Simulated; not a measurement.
**Polymorphs of BeHg**

The calculation used DFT PBE, scalar-relativistic, plane waves, PAW. Settings: cutoff 420 eV, Γ-centred meshes spaced at most about 0.3 Å⁻¹, and about 0.25 Å⁻¹ or finer for metals (2π included), Gaussian smearing. No spin polarisation.

Energies over the elements count from the elements' standard structures at the same level, with no fitted energy shifts. The references include crystalline Hg.

All energies are static (0 K, no zero-point motion). The comparison covers the computed candidates alone. These runs have no spin–orbit coupling, which can matter for Hg.

Invented guesses were relaxed alike, and ends that match in structure were merged. ΔE counts from the first row. Coordination counts all near atoms (those within 1.25 times the shortest distance at each site; a plus sign parts nearer from farther groups; a slash parts the counts of unlike sites). The ends were matched against large subsets of the Crystallography Open Database and the Materials Project, so a missing match doesn't prove that a structure is unreported.

| # | reached from | type and space group | atoms | Å³/atom | coordination | ΔE (meV/atom) | gap on mesh (eV) | in databases |
| --- | --- | --- | --- | --- | --- | --- | --- | --- |
| 1 | CoSn type (P6/mmm) | CoSn, P6/mmm (No. 191) | 6 | 16.3 | Be 10, Hg 6/9 | 0 | 0.00 | no match |
| 2 | close-packed layers stacked AB | tungsten carbide, P-6m2 (No. 187) | 2 | 16.9 | Be 6+2, Hg 6+2 | 231 | 0.00 | no match |
| 3 | cinnabar type (P3_221), changed on relaxing | CuPt (L1_1), R-3m (No. 166) | 2 | 16.3 | Be 6+6, Hg 6+6 | 287 | 0.00 | no match |

The lowest: Space group P6/mmm (No. 191), hexagonal, a = 5.045 Å, c = 4.427 Å. Be is surrounded by 6 Hg at 2.52–2.65 Å and 4 Be at 2.52 Å; Hg on a site of symmetry 6/mmm is surrounded by 6 Be at 2.52 Å; Hg on a site of symmetry -6m2 has 6 Be at 2.65 Å and 3 Hg at 2.91 Å. Its energy over the elements is +0.27 eV/atom. It can't be a ground state, since the elements alone are lower. An observed structure of this formula, if there is one, may be missing.

```cif
data_structure
_symmetry_space_group_name_H-M 'P6/mmm'
_symmetry_Int_Tables_number 191
_cell_length_a 5.0453
_cell_length_b 5.0453
_cell_length_c 4.4270
_cell_angle_alpha 90.000
_cell_angle_beta 90.000
_cell_angle_gamma 120.000
_cell_volume 97.59
loop_
_atom_site_label
_atom_site_type_symbol
_atom_site_symmetry_multiplicity
_atom_site_Wyckoff_symbol
_atom_site_fract_x
_atom_site_fract_y
_atom_site_fract_z
_atom_site_occupancy
Be1 Be 3 f 0.50000 0.00000 0.00000 1
Hg1 Hg 1 a 0.00000 0.00000 0.00000 1
Hg2 Hg 2 d 0.33333 0.66667 0.50000 1
```

The second: Space group P-6m2 (No. 187), hexagonal, a = 3.687 Å, c = 2.864 Å. Be is surrounded by 6 Hg at 2.57 Å and 2 Be at 2.86 Å; Hg has 6 Be at 2.57 Å and 2 Hg at 2.86 Å. Counting all near atoms, the first has Be 10, Hg 6/9 and the second has Be 6+2, Hg 6+2. Cells relaxed within their symmetry can be saddle points.

```cif
data_structure
_symmetry_space_group_name_H-M 'P 1'
_symmetry_Int_Tables_number 1
_cell_length_a 3.6867
_cell_length_b 3.6867
_cell_length_c 2.8640
_cell_angle_alpha 90.000
_cell_angle_beta 90.000
_cell_angle_gamma 120.000
_cell_volume 33.71
loop_
_atom_site_label
_atom_site_type_symbol
_atom_site_fract_x
_atom_site_fract_y
_atom_site_fract_z
_atom_site_occupancy
Be1 Be 0.00000 0.00000 0.00000 1
Hg1 Hg 0.33333 0.66667 0.50000 1
```

Some types were kept out of the candidates beforehand, so the set may lack a known form.
